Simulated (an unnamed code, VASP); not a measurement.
MgS in VASP and in the unnamed code

The input INCAR:

```
SYSTEM = MgS
ALGO = Normal
EDIFF = 1E-6
EDIFFG = -0.01
ENCUT = 600
GGA = PE
IBRION = 2
ISIF = 3
ISMEAR = 0
LASPH = .TRUE.
LCHARG = .FALSE.
LREAL = .FALSE.
LWAVE = .FALSE.
NELM = 60
NSW = 65
PREC = Accurate
SIGMA = 0.02
```

The input KPOINTS:

```
k-points
0
G
  9 9 2
  0 0 0
```

The input POSCAR:

```
MgS
1.0
    4.0544445452      0.0000000000      0.0000000000
   -2.0272222726      3.5112519744      0.0000000000
    0.0000000000      0.0000000000     19.4742908431
Mg S
6 6
Direct
    0.0000000000      0.0000000000      0.0000000000
    0.3333333333      0.6666666667      0.1666666667
    0.6666666667      0.3333333333      0.3333333333
    0.0000000000      0.0000000000      0.5000000000
    0.6666666667      0.3333333333      0.6666666667
    0.3333333333      0.6666666667      0.8333333333
    0.0000000000      0.0000000000      0.1250000000
    0.3333333333      0.6666666667      0.2916666667
    0.6666666667      0.3333333333      0.4583333333
    0.0000000000      0.0000000000      0.6250000000
    0.6666666667      0.3333333333      0.7916666667
    0.3333333333      0.6666666667      0.9583333333
```

Input for the unnamed code:

```yaml
crystal:
  lattice:
    - [4.0544445452, 0.0, 0.0]
    - [-2.0272222726, 3.5112519744, 0.0]
    - [0.0, 0.0, 19.4742908431]
  atoms:
    - { symbol: Mg, position: [0.0, 0.0, 0.0] }
    - { symbol: S, position: [0.0, 0.0, 0.125] }
    - { symbol: Mg, position: [0.3333333333, 0.6666666667, 0.1666666667] }
    - { symbol: S, position: [0.3333333333, 0.6666666667, 0.2916666667] }
    - { symbol: Mg, position: [0.6666666667, 0.3333333333, 0.3333333333] }
    - { symbol: S, position: [0.6666666667, 0.3333333333, 0.4583333333] }
    - { symbol: Mg, position: [0.0, 0.0, 0.5] }
    - { symbol: S, position: [0.0, 0.0, 0.625] }
    - { symbol: Mg, position: [0.6666666667, 0.3333333333, 0.6666666667] }
    - { symbol: S, position: [0.6666666667, 0.3333333333, 0.7916666667] }
    - { symbol: Mg, position: [0.3333333333, 0.6666666667, 0.8333333333] }
    - { symbol: S, position: [0.3333333333, 0.6666666667, 0.9583333333] }
basis:
  ecutwfc: 420
kpoints:
  mp_grid: { grid: [9, 9, 2] }
hamiltonian:
  xc: pbe
scf:
  occupations: { method: gaussian, width: 0.02 }
output:
  forces: true
  stress: true
  eigenvalues: true
  populations: true
relax:
  adjacent_minimum: "off"
  f_tol: 0.01
  max_steps: 45
  cell: { stress_tol: 0.05 }
```

Alike in both runs: task relaxation of cell and atoms; functional PBE; k mesh 9 × 9 × 2; occupations gaussian, width 0.02 eV; no spin polarisation.

|  | VASP | unnamed code |
| --- | --- | --- |
| version | VASP 6.6.1 | unnamed code |
| potentials or method | VASP PAW PBE potentials, release 64 (Mg, S) | scalar-relativistic, plane waves, PAW |
| plane-wave cutoff (eV) | 600 | 420 |
| valence electrons in the cell | 48 | 96 |

|  | VASP | unnamed code | unnamed code less VASP |
| --- | --- | --- | --- |
| gap on the k mesh at the Fermi level, each at its own relaxed structure (eV) | 3.38 | 3.37 | -0.006 |
| relaxed volume (Å³/atom) | 23.05 | 23.12 | +0.062 |
| relaxed cell length with the largest relative difference (Å) | 4.033 | 4.036 | +0.0037 |
| energy change over the relaxation (meV/atom) | -2 | -2 | 0.0 |

The two sets of potentials don't hold the same shells in valence.

Caveats: an odd mesh through Γ misses points on the zone boundary, where band edges often lie.
